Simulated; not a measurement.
# Cold compression of CsH

```yaml
crystal:
  lattice:
    - [0.00000, 3.18800, 3.18800]
    - [3.18800, 0.00000, 3.18800]
    - [3.18800, 3.18800, 0.00000]
  atoms:
    - { symbol: Cs, position: [0.00000, 0.00000, 0.00000] }
    - { symbol: H, position: [0.50000, 0.50000, 0.50000] }
```

The base volume is that of a database entry, with shape and atoms relaxed on PAW files at held volume, so it needn't be at zero pressure; the structure needn't be the stable phase, at rest or compressed.

Its volume is scaled, and at each volume shape and atoms are relaxed on PAW files; all methods then take that cell.

Computed with an electronic-structure code; functional PBEsol, scalar-relativistic. Settings: a Γ-centred 8×8×8 k mesh, Fermi–Dirac smearing of 0.03 eV, no spin polarisation. Methods: LAPW: all electrons, basis error target 1 meV/atom; PAW: frozen-core files, cutoff 420 eV; crystal datasets: all electrons, by PAW datasets that the program makes for each cell.

Energies are extrapolated to zero smearing and count from the unscaled cell; pressure is positive in compression; gaps take the mesh and a band path. No temperature or zero-point motion is included.

Spin–orbit coupling is left out, which matters for the heavy atoms. The PAW files were made under PBE.

| V/V0 | V (Å³/atom) | P LAPW (GPa) | ΔE LAPW (eV/atom) | P PAW − LAPW (GPa) | ΔE PAW − LAPW (meV/atom) | gap (eV) | space group | shortest distance (Å) |
| --- | --- | --- | --- | --- | --- | --- | --- | --- |
| 1.00 | 32.40 | -0.52 | 0.000 | 0.00 | 0.0 | 2.15 | Fm-3m | 3.188 |
| 0.85 | 27.54 | 1.28 | 0.008 | 0.00 | 0.0 | ? | Fm-3m | 3.020 |
| 0.75 | 24.30 | 3.52 | 0.055 | 0.00 | 0.0 | 1.62 | Fm-3m | 2.896 |
| 0.70 | 22.68 | 5.19 | 0.098 | 0.00 | 0.0 | 1.46 | Fm-3m | ? |

**Question.** Fill in "gap (eV)" for the row "0.85".

**Answer.** 1.89.

**Question.** Give the missing entry: row "0.70", column "shortest distance (Å)".

**Answer.** 2.831.

**Question.** From the table, what is the rise of the enthalpy H = E + pV up to the last row, and how stiff is the crystal between the last two rows?

**Answer.** ΔH = 0.098 eV + (5.19 GPa × 22.68 Å³ + 0.52 GPa × 32.40 Å³) × 0.006242 eV/(GPa·Å³) = 0.94 eV/atom, of which pV makes 90 %. The mean bulk modulus there is −ΔP/Δln V = 24.1 GPa.

**Question.** At the smallest volume, how far do crystal datasets lie from LAPW in pressure?

**Answer.** crystal datasets: 0.00 GPa, on a LAPW pressure of 5.19 GPa.

Cost: 9 timed runs behind this (inputs of 2 atoms) took 0.85 to 2.8 s of wall time each (median 2 s), on one thread of AMD EPYC 9R45 (Zen 5). Launch command: `dft run input.yaml --threads 1 --pin off --max-ram 2048MiB --backend cpu --events-out ev --progress --plain --runs-dir out`. The hosts were shared with other jobs. The program was a development build.
